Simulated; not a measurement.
input.yaml

```yaml
crystal:
  lattice:
    - [2.9619194207, 0.0, 0.0]
    - [0.0, 2.9619194207, 0.0]
    - [0.0, 0.0, 2.9619194207]
  atoms:
    - { symbol: Sc, position: [0.0, 0.0, 0.0] }
hamiltonian:
  xc: r2scan
  pseudopotentials:
    kind: paw
    paw:
      Sc: "pseudopotentials/Sc.paw"
basis:
  ecutwfc: 500
  fft_grid_basis: typed
kpoints:
  mp_grid: { grid: [17, 17, 17], shift: [0, 0, 0] }
magnetization:
  spin_polarized: false
scf:
  occupations: { method: fermi_dirac, width: 0.1 }
```

and its output:

```
Engine: dft, x86_64-unknown-linux-gnu
Pseudopotentials: kind: paw
Pseudopotential: Sc, paw, valence charge 11, recommended cutoff 500 eV (meta_gga) 
Functional definition: r2SCAN
  parameter k0 = 0.174
  parameter k1 = 0.065
  parameter a1 = 4.9479
  exchange = r2scan_x(k0 = k0, k1 = k1, a1 = a1)
  correlation = r2scan_c
Crystal: 1 atoms, lattice volume = 25.985 Å³
Basis set: ecut = 500 eV, 691 PW (Γ), exchange–correlation on 96×96×96 points (64 copies of the dense FFT grid, shifted against one another)
Bands: 10, of which v1, the nominal top of the filled ones, is band 6 counted from 1 (5 counted from 0)
Symmetry: 48 space group operations
Space group: Pm-3m (ITA 221), of the structure as read, at distance tolerance 3.0e-5 Å
k-points: 165 of 4913
Non-local potential: Sc, projectors of the file, l = 0: 3, l = 1: 2, l = 2: 3, l = 3: 1
PAW form: soft (Blöchl's): semilocal exchange-correlation on the pseudo side does not see the compensation charge
PAW frozen core: Sc, regenerated for the run's functional (the file was generated under x = pbe(κ = 0.804, μ = 0.2195149727645171), c = pbe(β = 0.06672455060314922))
PAW one-centre angular grid: Sc, 590 points (default); XC on 160 Gauss nodes
Initial density: superposition of atomic densities (neutral atoms: chi_scale 0, normalization atom), corrected by the library's trained network
Initial wavefunctions: pseudopotential atomic-orbital guess
Functional: x = r2scan, c = r2scan; τ floored in thin density (d = 2e-4 eV/Å³)
SCF iter   1: F=—  HF=-2139.759872 eV  |F-HF|=—  |Δ(HF+E_count)|=         —  Δρ=8.04e-3  dr2=1.03e-2  dr2_τ=3.39e-3  ethr=1.77e-3  ⟨swp⟩=4.4  Hψ=9418  notcnv=0
SCF iter   2: F=—  HF=-2139.784812 eV  |F-HF|=—  |Δ(HF+E_count)|=   2.49e-2  Δρ=3.36e-3  dr2=1.57e-3  dr2_τ=1.39e-4  ethr=9.40e-5  ⟨swp⟩=2.9  Hψ=4403  notcnv=0
SCF iter   3: F=—  HF=-2139.785038 eV  |F-HF|=—  |Δ(HF+E_count)|=   2.26e-4  Δρ=9.16e-4  dr2=6.50e-5  dr2_τ=1.53e-5  ethr=1.42e-5  ⟨swp⟩=2.9  Hψ=2690  notcnv=0
SCF iter   4: F=—  HF=-2139.785139 eV  |F-HF|=—  |Δ(HF+E_count)|=   1.01e-4  Δρ=2.55e-4  dr2=6.67e-6  dr2_τ=4.08e-7  ethr=5.91e-7  ⟨swp⟩=2.9  Hψ=2640  notcnv=0
iter 5 did not close the SCF: its close was put off for the readings that it lacked (scf_convergence_deferred on its scf_iter line)
SCF iter   5: F=-2139.785148 eV  HF=-2139.785147 eV  |F-HF|=9.94e-8  |Δ(HF+E_count)|=   8.11e-6  Δρ=2.97e-5  dr2=8.17e-8  dr2_τ=4.46e-9  ethr=6.07e-8  ⟨swp⟩=2.8  Hψ=2778  notcnv=0
SCF iter   6: F=-2139.785148 eV  HF=-2139.785148 eV  |F-HF|=6.60e-10  |Δ(HF+E_count)|=   1.35e-7  Δρ=4.30e-6  dr2=3.77e-9  dr2_τ=1.77e-10  ethr=7.42e-10  ⟨swp⟩=1.0  Hψ=4837  notcnv=0
SCF 1 converged in 6 iterations: F = -2139.785148 eV  dr2 = 3.77e-9
SCF converged after 6 iterations
Free energy (F): -2139.785148 eV
Harris-Foulkes:  -2139.785148 eV  (|F-HF|=6.60e-10)
Internal energy: -2139.701088 eV  (E = F + TS)
E sigma→0 (E₀):  -2139.743118 eV
Entropy (-TS):   -0.084060 eV (-84.060 meV/atom)
Fermi energy:    8.934277 eV
--- Per-component energies (eV) ---
  E_band       = -187.203309
  E_kinetic    = 260.657660
  E_local      = -892.849607  (includes V_loc(G=0)·N_el)
  E_nonlocal   = 83.943495
  E_hartree    = 307.579353
  E_xc         = -99.532515
  E_vxc        = -140.797497  (∫ρ·V_xc dr)
  E_paw        = -964.737034  (= ΣΔE_a)
  E_vpaw       = -122.691030  (= ΣTr[D̂ρ^β])
  E_aug_tail   = 0.000005  (compensation charges beyond the density's cutoff)
  E_vtau       = 9.373706  (kinetic-family band-sum trace: ∫τ·v_τ [+ j·A + Jᵃ·Aᵃ] dr)
  E_ewald      = -834.523955
  E_core_change = -0.238492  (= ΣΔE_core)
  E_smearing   = -0.084060  (= −TS)
  E_closure    = 0.000000  (closes the sum)
  Σ components = -2139.785148   (vs F -2139.785148, Δ=0.00e0)
```

Command:

```sh
dft run input.yaml --threads 1 --pin off --max-ram 3584MiB --backend cpu --events-out ev --progress --plain --runs-dir out
```

On 1 thread of Intel(R) Xeon(R) Platinum 8259CL CPU @ 2.50GHz (Skylake/Cascade Lake) (shared host) this took about 6.4 s of wall time and 6.2 s of CPU time.
